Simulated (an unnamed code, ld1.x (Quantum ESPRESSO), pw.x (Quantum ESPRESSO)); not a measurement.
**From atom to crystal: TM potential for Ru**

```json
{"Element": "ruthenium", "Generator": "ld1.x (Quantum ESPRESSO) 7.5", "Type": "norm-conserving Troullier–Martins (Kleinman–Bylander form)", "Functional": "PBE", "Relativity": "scalar-relativistic", "Frozen core": "[Kr]", "Valence charge": "8", "Reference configuration": "4d7 5s1 5p0", "Partial waves": "5p (bound, empty): rc 4.10 bohr; 4d (bound): rc 2.00 bohr; 5s (bound): rc 2.10 bohr", "Local potential": "the s channel", "Core correction": "none"}
```

Atomic tests: cutoffs needed: 45 Ry and 55 Ry (the cutoffs (Ry, on a coarse ladder) from which the occupation-weighted sum of valence levels, in a spherical-Bessel basis at the reference potential, stays within 10 and 1 mRy of its value at 400 Ry); ghost test: no extra level below or beside the all-electron valence levels (p, d, s, f tested) (spherical-Bessel basis up to 400 Ry, 20 bohr box); largest excitation error: -964 meV (all-electron minus pseudo) for 4d4 5s0 5p0, out of 7 test configurations.

Crystal test: fcc Ru in pw.x 7.5, no spin, 15³ k-points, Fermi–Dirac smearing 0.01 Ry, cutoffs 70/280 Ry. The lattice is a test structure that the element need not adopt, and mesh and smearing are coarse.

pw.x input:

```
&control
  calculation='scf', prefix='x', pseudo_dir='./', outdir='./tmp', tstress=.true., disk_io='none'
/
&system
  ibrav=0, nat=1, ntyp=1, ecutwfc=70, ecutrho=280, nbnd=11,
  occupations='smearing', smearing='fd', degauss=0.01
/
&electrons
  conv_thr=1e-09, mixing_beta=0.4, electron_maxstep=70
/
ATOMIC_SPECIES
Ru 1.0 Ru.UPF
CELL_PARAMETERS angstrom
  0.00000000 1.90442183 1.90442183
  1.90442183 0.00000000 1.90442183
  1.90442183 1.90442183 0.00000000
ATOMIC_POSITIONS crystal
Ru 0.0000 0.0000 0.0000
K_POINTS automatic
15 15 15 0 0 0
```

```bash
pw.x < Ru.scf.in > Ru.scf.out
```

Q: How does the run end?

A: It converges; the pressure is 21.34 GPa against 0.83 GPa from all-electron LAPW. The largest radius (4.10 bohr) exceeds half the bond length (2.54 bohr), so the spheres overlap, which is one possible source of error among others. This is a poor potential for the solid. The log shows:

```
     number of k points=   120  Fermi-Dirac smearing, width (Ry)=  0.0100
     iteration #  1     ecut=    70.00 Ry     beta= 0.40
     total energy              =     -32.89412212 Ry
     estimated scf accuracy    <       0.10787546 Ry
     iteration #  2     ecut=    70.00 Ry     beta= 0.40
     total energy              =     -32.90038843 Ry
     estimated scf accuracy    <       0.00745390 Ry
     iteration #  3     ecut=    70.00 Ry     beta= 0.40
     total energy              =     -32.90184789 Ry
     estimated scf accuracy    <       0.00006387 Ry
     iteration #  4     ecut=    70.00 Ry     beta= 0.40
     total energy              =     -32.90185400 Ry
     estimated scf accuracy    <       0.00002944 Ry
     iteration #  5     ecut=    70.00 Ry     beta= 0.40
     total energy              =     -32.90186111 Ry
     estimated scf accuracy    <       0.00000823 Ry
     iteration #  6     ecut=    70.00 Ry     beta= 0.40
     total energy              =     -32.90186270 Ry
     estimated scf accuracy    <       0.00000005 Ry
     iteration #  7     ecut=    70.00 Ry     beta= 0.40
     total energy              =     -32.90186271 Ry
     estimated scf accuracy    <          7.3E-09 Ry
     iteration #  8     ecut=    70.00 Ry     beta= 0.40
     total energy              =     -32.90186271 Ry
     estimated scf accuracy    <          2.2E-09 Ry
     iteration #  9     ecut=    70.00 Ry     beta= 0.40
     the Fermi energy is    16.4829 ev
!    total energy              =     -32.90186271 Ry
     estimated scf accuracy    <          9.4E-11 Ry
     smearing contrib. (-TS)   =      -0.00467604 Ry
     The total energy is F=E-TS. E is the sum of the following terms:
     one-electron contribution =      12.57513097 Ry
     hartree contribution      =       2.07824687 Ry
     xc contribution           =      -6.78304990 Ry
     ewald contribution        =     -40.76751462 Ry
     convergence has been achieved in   9 iterations
          total   stress  (Ry/bohr**3)                   (kbar)     P=      213.37
     Message from routine punch:
     Nothing written, as per user request (disk_io='none')
```

One of the runs behind this took 1.7 s (wall time) on one thread of Arm Neoverse V1. The machine was shared, so the time is rough.
